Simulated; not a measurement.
An input (plane waves, PAW) for PtS-type ThTe that has something wrong with it:

```yaml
crystal:
  lattice:
    - [3.8090681009, 0.0, 0.0]
    - [0.0, 3.8090681009, 0.0]
    - [0.0, 0.0, 9.7186194689]
  atoms:
    - { symbol: Th, position: [0.0, 0.5, 0.0] }
    - { symbol: Th, position: [0.5, 0.0, 0.5] }
    - { symbol: Te, position: [0.0, 0.0, 0.25] }
    - { symbol: Te, position: [0.0, 0.0, 0.75] }
basis:
  ecutwfc: 420
  ecutrho_ratio: 4
kpoints:
  mp_grid: { grid: [8, 8, 4] }
hamiltonian:
  xc: lda
scf:
  occupations: { method: gaussian, width: 0.05 }
  max_iter: 60
output:
  forces: true
  stress: true
ecutwfc: 400
```

Launched as:
```sh
dft run input.yaml --threads 4 --pin off --max-ram 4096MiB --backend cpu --events-out ev --progress --plain --runs-dir out
```

Question: What is wrong with it?

Answer: A key at the top level, as another program takes it; here it belongs under basis. Against the sound input: ecutwfc: 400 (the cap on iterations is only a precaution).

What the program printed:

```
Error: YAML parse error: error: line 24 column 1: unknown field `ecutwfc`, expected one of crystal, accuracy, basis, kpoints, hamiltonian, magnetization, projection, total_charge, correlation, batch, efield, external_charges, scf, relax, neb, saddle, md, ramp, phonons, dielectric, real_time, elastic, magnetic_configurations, gw, evaluate, workflow, output, checkpoint, execution
  --> <input>:24:1
   |
```

The input was refused before any iteration. Cost: 0.03 s on 4 threads of Arm Neoverse N1, with other jobs on the host, peak memory 0.021 GiB. The run before the change (LDA, 420 eV, 8×8×4 mesh) gave:

```tsv
run	P (GPa)	gap on the mesh (eV)	cell moment (μB)	largest force component (eV/Å)
sound	0.0	metal	–	0.000
```

The start was a prototype's sites filled with these elements. The Crystallography Open Database lists the compound in space group Pm-3m, so this is a trial structure.
